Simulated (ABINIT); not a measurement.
A calculation with ABINIT 10.8.3 (patched build) of CaF2 (native input, structure from a POSCAR):

File run.abi:

```
# Pseudopotentials
pp_dirpath "./"
pseudos "Ca.GGA_PBE-JTH.xml, F.GGA_PBE-JTH.xml"

# Structure
structure "poscar:POSCAR"
natom 3

# Plane-wave basis
ecut 23.0
pawecutdg 45.0
pawxcdev 0

# k points
kptopt 1
ngkpt 8 8 9
nshiftk 1
shiftk 0.0 0.0 0.0

# Exchange and correlation
ixc 11

# Bands and occupations
nband 16
occopt 3
tsmear 0.00183747

# SCF cycle
nstep 100
tolvrs 1.0e-9

# Output
iomode 3
prtwf 0
prtden 0
prteig 0
prtebands 0
enunit 1
```

The input POSCAR:

```
CaF2
1.0
    3.8726300000      0.0000000000      0.0000000000
   -1.9363100000      3.3537900000      0.0000000000
    0.0000000000      0.0000000000      2.9472300000
Ca F
1 2
Direct
    0.0000000000      0.0000000000      0.0000000000  Ca
    0.3333300000      0.6666700000      0.5000000000  F
    0.6666700000      0.3333300000      0.5000000000  F
```

Potentials or basis: JTH PAW PBE v2.0.

Command:

```sh
$ abinit run.abi > log 2>&1
```

The cell was built by a generator and needn't be a form met in nature.

Q: Write the same calculation in another form: ASE script, Cartesian positions.

A: As run:

run.py

```python
import json, os
import numpy as np
from ase.units import GPa
from ase.calculators.abinit import Abinit, AbinitProfile
from ase.io import read

atoms = read('CaF2.xyz')

profile = AbinitProfile(command='abinit', pp_paths=[os.path.abspath('pseudos')])
params = dict(
    pps='pawxml', xc='PBE',
    ecut=625.8619,
    pawecutdg=1224.5124,
    pawxcdev=0,
    kptopt=1,
    ngkpt=[8, 8, 9],
    nshiftk=1,
    shiftk=[0.0, 0.0, 0.0],
    ixc=11,
    nband=16,
    occopt=3,
    tsmear=0.05,
    nstep=100,
    tolvrs=1e-09,
    prtwf=0,
    prtden=0,
)

atoms.calc = Abinit(profile=profile, directory='run', **params)
energy = atoms.get_potential_energy()
forces = atoms.get_forces()
stress = atoms.get_stress()
print(f'energy {energy:.6f} eV')
print('forces (eV/A)')
print(np.round(forces, 5))
print('stress (GPa, Voigt, tension positive)', np.round(stress / GPa, 4))
json.dump(dict(energy=energy, forces=forces.tolist(), stress=stress.tolist(), cell=atoms.cell.tolist(), frac=atoms.get_scaled_positions(wrap=False).tolist()), open('results.json', 'w'))
```

Contents of CaF2.xyz:

```xyz
3
Lattice="3.8726300000 0.0000000000 0.0000000000 -1.9363100000 3.3537900000 0.0000000000 0.0000000000 0.0000000000 2.9472300000" Properties=species:S:1:pos:R:3 pbc="T T T"
Ca     0.0000000000      0.0000000000      0.0000000000
F     -0.0000160298      2.2358711793      1.4736150000
F      1.9363360298      1.1179188207      1.4736150000
```

Potentials or basis: JTH PAW PBE v2.0.

Launch:

```console
$ python run.py
```

Both were run:

|  | native input, structure from a POSCAR | ASE script, Cartesian positions |
| --- | --- | --- |
| Pressure | -0.3 GPa | -0.3 GPa |
| Band gap on the k mesh | 3.19 eV, indirect (least direct gap 3.81 eV) | 3.19 eV, indirect (least direct gap 3.81 eV) |
| Valence electrons inside the program's atomic spheres | Ca 7.36; F 5.65 | Ca 7.36; F 5.65 |

Keys that steer only the numerical path or the files written may differ.

Caveat: an odd mesh through Γ misses points on the zone boundary, where band edges often lie.

Of two timed runs behind this (PBE single point; inputs of 3 atoms), the shorter took 29 s of wall time and the longer 30 s, on one thread of Arm Neoverse V2. The hosts were shared with other jobs, which can slow a run.
